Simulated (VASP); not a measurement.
# MgB2: single point with PBE

Crystal: MgB2.

```xyz
6
Lattice="3.8632 0.0000 0.0000 -1.9316 3.3456 0.0000 0.0000 0.0000 4.8478" Properties=species:S:1:pos:R:3 pbc="T T T"
Mg    0.0000    2.2304    1.2119
Mg    1.9316    1.1152    3.6358
B     0.0000    0.0000    0.0000
B     0.0000    0.0000    2.4239
B     0.0000    2.2304    3.6358
B     1.9316    1.1152    1.2119
```

The cell was built by a generator and needn't be a form met in nature.

The cell isn't the ideal one: species swapped into the Dy2Tl type (P6_3/mmc, No. 194).

| Quantity | Value |
| --- | --- |
| Program | VASP 6.6.1 |
| Task | single point |
| Functional | PBE |
| Potentials or basis | VASP PAW PBE potentials, release 64 (Mg, B) |
| Cutoff | 520 eV |
| k mesh | 6 × 6 × 4 |
| Occupations | gaussian, width 0.1 eV |
| Spin | no spin polarisation |

The pressure is -1.3 GPa. The band gap on the k mesh is none (metal or under the smearing width).

Stress tensor (GPa, compression positive):
```
-0.05  0.00  0.00
 0.00 -0.05  0.00
 0.00  0.00 -3.66
```

Levels at points of the mesh, in eV from the Fermi level:
| k point | band 4 | band 5 | band 6 | band 7 | band 8 | band 9 | band 10 | band 11 | band 12 | band 13 |
| --- | --- | --- | --- | --- | --- | --- | --- | --- | --- | --- |
| (0.00, 0.00, 0.00) | -2.43 | -2.43 | -1.21 | -1.12 | -1.12 | 0.19 | 1.89 | 1.89 | 2.28 | 3.22 |
| (0.50, 0.00, 0.00) | -4.90 | -4.37 | -4.30 | -3.96 | 0.11 | 0.63 | 0.79 | 1.17 | 1.82 | 5.13 |
| (0.00, 0.00, 0.50) | -1.53 | -1.53 | -1.53 | -1.45 | -1.45 | -0.36 | -0.36 | 1.40 | 1.40 | 1.40 |
| (0.50, 0.00, 0.50) | -7.62 | -3.04 | -3.04 | -1.80 | -1.80 | 1.36 | 1.36 | 3.34 | 3.34 | 4.61 |

Wall time 20 s on 1 thread of Intel(R) Xeon(R) Platinum 8559C (Emerald Rapids), on a shared host, peak memory 0.18 GiB.
